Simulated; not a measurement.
This LiAlH₄ structure is the end of a relaxation. The cell was found from a structure generator's guess, not taken from experiment.

All numbers below come from an electronic-structure code, DFT PBE, scalar-relativistic, plane waves, PAW. Cutoff 420 eV, Γ-centred mesh, Gaussian smearing, no spin polarisation.

```cif
data_structure
_symmetry_space_group_name_H-M 'P 1'
_symmetry_Int_Tables_number 1
_cell_length_a 3.3223
_cell_length_b 3.3223
_cell_length_c 5.7748
_cell_angle_alpha 90.000
_cell_angle_beta 90.000
_cell_angle_gamma 90.000
_cell_volume 63.74
loop_
_atom_site_label
_atom_site_type_symbol
_atom_site_fract_x
_atom_site_fract_y
_atom_site_fract_z
_atom_site_occupancy
Li1 Li 0.50000 0.50000 0.50000 1
Al1 Al 0.00000 0.00000 0.00000 1
H1 H 0.00000 0.00000 0.69718 1
H2 H 0.50000 0.00000 0.00000 1
H3 H 0.00000 0.50000 0.00000 1
H4 H 0.00000 0.00000 0.30282 1
```

Energies over the elements count from the elements' standard structures at the same level (H₂ as a molecule), with no fitted energy shifts.

Question: What space group does it have?

Answer: P4/mmm (No. 123). Conventional cell: a = 3.322 Å, c = 5.775 Å. Li has 8 H at 2.61 Å; Al is surrounded by 6 H at 1.66–1.75 Å; H on a site of symmetry 4mm has 1 Al at 1.75 Å, 5 H at 2.28–2.41 Å and 4 Li at 2.61 Å; around H on a site of symmetry mmm lie 2 Al at 1.66 Å.

Question: How far does it lie from the elements in energy?

Answer: +0.006 eV/atom. The formation energy is too near zero to say whether this cell lies below the elements.

Question: Is it a metal?

Answer: No, the gap on the 8×8×6 mesh is 1.84 eV.

Question: From what recipe could a structure generator have reached it?

Answer: One such recipe: perovskite family, Dion-Jacobson layers, n = 1 (P4/mmm, No. 123). Other recipes can lead to the same cell.

The last run used an 8×8×6 mesh (in the run's order of axes) for its 6-atom cell and Gaussian smearing of 0.02 eV. Weakly bound directions are ill-defined at this level, which has no dispersion term. Kohn–Sham gaps at this level usually fall short of measured ones. With hydrogen, zero-point motion can shift formation energies by some tens of meV/atom. A structure relaxed within its symmetry needn't be a true minimum.

Wall times with 6 atoms in the input, where recorded: PBE single point, 1.8 s; PBE cell relaxation (2 runs), 12 s each. They ran on one thread of Arm Neoverse V1. Launch command: `dft run input.yaml --threads 1 --pin off --max-ram 2048MiB --backend cpu --events-out ev --progress --plain --runs-dir out`. Each time covers all that its run computed. The hosts were shared with other jobs. The program was a development build.
